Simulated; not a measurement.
All numbers below come from DFT PBE, scalar-relativistic, plane waves, PAW. Cutoff 420 eV, Γ-centred meshes of about 0.25 Å⁻¹ or finer for metals and 0.3 Å⁻¹ for insulators (2π included), Gaussian smearing. No spin polarisation.

Temperature and zero-point effects are left out.

Two relaxed structures of Mg5Se2:

A.

Space group Immm (No. 71). a = 3.830 Å, b = 7.219 Å, c = 12.127 Å, α = 90.00°, β = 90.00°, γ = 90.00°
```
atom  site  symmetry       x       y       z
  Mg    2b       mmm  0.5000  0.0000  0.0000
  Mg    8l       m.. 0.0000  0.2887  0.8804
  Se    4i       mm2  0.0000  0.0000  0.7317
```

B.

Space group C2/c (No. 15). a = 15.081 Å, b = 6.708 Å, c = 6.180 Å, α = 90.00°, β = 91.11°, γ = 90.00°
```csv
atom,site,symmetry,x,y,z
Mg,4e,2,0.0000,0.6454,0.2500
Mg,8f,1,0.7162,0.8176,0.7243
Mg,8f,1,0.5935,0.4534,0.9051
Se,8f,1,0.8830,0.3546,0.3985
```

Problem. Which would you expect to be lower, and how large is the difference?

Solution. B is lower, by 14 meV/atom. A has space group Immm (No. 71), 24.0 Å³/atom and no gap on its mesh; B has space group C2/c (No. 15), 22.3 Å³/atom and no gap. Counting Mg atoms around Se (those within 1.25 times the shortest such distance or 1.15 times the sum of covalent radii), A has Se 6 and B has Se 7. The denser one is the lower, and pressure would at first widen the difference. Both come from trial cells of a structure search, whose lowest cell (R-3m, 24.0 Å³/atom) lies 73 meV/atom below the lower of the two.

The k mesh leaves some 4 meV/atom of noise in the energy of each metallic cell. Cells relaxed within their symmetry can be saddle points. Some candidate types were left out of the draw beforehand, so a known form may be missing.

The absence of a gap in both cells follows from electron counting: with Se filled to selenide, Mg5Se2 has far more magnesium valence electrons than the anions can take up. The surplus stays in Mg-derived s and p states, so ionic Mg–Se bonding coexists with metallic Mg–Mg bonding. In A this division is visible in the structure, as the Mg on 2b has only other Mg atoms as close neighbours.

The preference for B probably reflects a better compromise between the two kinds of bonding, with closer packing and more Mg around Se. Density alone can't be the rule, however, since the R-3m cell is as open as A and yet lies well below B. Compression should therefore favour B over that cell too, at least initially.

The order of A and B is thus one between two unfavourable arrangements, and says little about whether the composition can exist. Separation into rock-salt-type MgSe and Mg metal is the natural competitor, and that energy balance isn't given here.

Time and hardware: 3 of the runs behind this (PBE cell relaxation; inputs of 7 to 14 atoms) needed 2.4 to 4.7 min of wall time each, on one thread of Intel Xeon 6975P-C (Granite Rapids). Launch command: `dft run input.yaml --threads 1 --pin off --max-ram 2560MiB --backend cpu --events-out ev --progress --plain --runs-dir out`. The hosts were shared, so the times are rough. The program was a development build.
